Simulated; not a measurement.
## Energy ranking of Ta3Si3N structures

Method: DFT PBE, scalar-relativistic, plane waves, PAW. Settings: cutoff 420 eV, Γ-centred meshes spaced at most about 0.3 Å⁻¹, and about 0.25 Å⁻¹ or finer for metals (2π included), Gaussian smearing. No spin polarisation.

Energies over the elements count from the elements' standard structures at the same level (N₂ as a molecule), with no fitted energy shifts.

Temperature and zero-point effects are left out. Only the structures computed here compete, so a lower one can exist. For metals, differences of a few meV/atom aren't resolved. These runs have no spin–orbit coupling, which can matter for Ta.

Invented guesses were relaxed alike, and ends that match in structure were merged. ΔE counts from the first row. Coordination counts Si or Ta atoms around N (for each partner element, those within 1.25 times its shortest distance or 1.15 times the sum of covalent radii, where it is the nearest in units of that sum or under 1.3; a plus sign parts groups by distance over the sum of covalent radii; the shortest distance is added where it exceeds 1.18 times the sum of covalent radii). The ends were matched against large subsets of the Crystallography Open Database and the Materials Project, so a missing match doesn't prove that a structure is unreported.

```tsv
#	reached from	type and space group	atoms	Å³/atom	coordination	ΔE (meV/atom)	gap on mesh (eV)	in databases
1	Zn3SbN3 type (Cm), changed on relaxing	R3m (No. 160)	7	14.2	N 3+3	0	0.00	no match
2	a cell proposed by chemical analogy	P4/mmm (No. 123)	7	14.1	N 6	51	0.00	no match
3	random cell	P-62m (No. 189)	7	14.7	N 2+3	56	0.00	no match
4	a cell proposed by chemical analogy	P-62m (No. 189)	7	16.1	N 6	180	0.00	no match
5	random cell	R32 (No. 155)	7	15.5	N 3	215	0.00	no match
6	Cd3AsI3 type (Pm)	Pm (No. 6)	7	17.1	N 3+2	249	0.00	no match
7	Ca3AsCl3 type (Pm-3m)	Pm-3m (No. 221)	7	17.0	N 6	644	0.00	no match
8	LiCu3O3 type (Pm-3m)	Pm-3m (No. 221)	7	17.6	N 6 from 2.5 Å	1424	0.00	no match
```

The lowest: Space group R3m (No. 160), trigonal, a = 7.787 Å, c = 5.681 Å. Ta has 1 N at 2.21 Å, 6 Si at 2.61–2.91 Å and 6 Ta at 2.98–3.08 Å; Si has 1 N at 2.08 Å, 6 Ta at 2.61–2.91 Å and 2 Si at 2.66 Å; N has 3 Si at 2.08 Å and 3 Ta at 2.21 Å. Its energy over the elements is −0.38 eV/atom. A negative formation energy is needed for stability but isn't enough: competing phases decide. An observed structure of this formula, if there is one, may be missing.

```
Ta Si N
1.0
     3.89357    2.24795    1.89381
    -3.89357    2.24795    1.89381
     0.00000   -4.49591    1.89381
Ta Si N
3 3 1
Direct
  0.16781 0.55087 0.55087
  0.55087 0.55087 0.16781
  0.55087 0.16781 0.55087
  0.04815 0.70705 0.04815
  0.04815 0.04815 0.70705
  0.70705 0.04815 0.04815
  0.18081 0.18081 0.18081
```

The second: Space group P4/mmm (No. 123), tetragonal, a = 3.222 Å, c = 9.478 Å. Ta on a site of symmetry 4mm has 1 N at 2.14 Å, 5 Si at 2.60–2.63 Å and 8 Ta at 3.12–3.22 Å; Ta on a site of symmetry 4/mmm is surrounded by 4 N at 2.28 Å and 12 Ta at 3.12–3.22 Å; around Si on a site of symmetry 4mm lie 5 Si at 2.60–2.62 Å and 4 Ta at 2.63 Å; N is surrounded by 2 Ta at 2.14 Å and 4 Ta at 2.28 Å; 1 more site not described. Counting Si or Ta atoms around N, the first has N 3+3 and the second has N 6. Cells relaxed within their symmetry can be saddle points.

```cif
data_structure
_symmetry_space_group_name_H-M 'P4/mmm'
_symmetry_Int_Tables_number 123
_cell_length_a 3.2217
_cell_length_b 3.2217
_cell_length_c 9.4777
_cell_angle_alpha 90.000
_cell_angle_beta 90.000
_cell_angle_gamma 90.000
_cell_volume 98.37
loop_
_atom_site_label
_atom_site_type_symbol
_atom_site_symmetry_multiplicity
_atom_site_Wyckoff_symbol
_atom_site_fract_x
_atom_site_fract_y
_atom_site_fract_z
_atom_site_occupancy
Ta1 Ta 2 g 0.00000 0.00000 0.77469 1
Ta2 Ta 1 c 0.50000 0.50000 0.00000 1
Si1 Si 2 h 0.50000 0.50000 0.36308 1
Si2 Si 1 b 0.00000 0.00000 0.50000 1
N1 N 1 a 0.00000 0.00000 0.00000 1
```

Some structure types and database cells were kept out of the candidates from the start, so a known form may be missing.
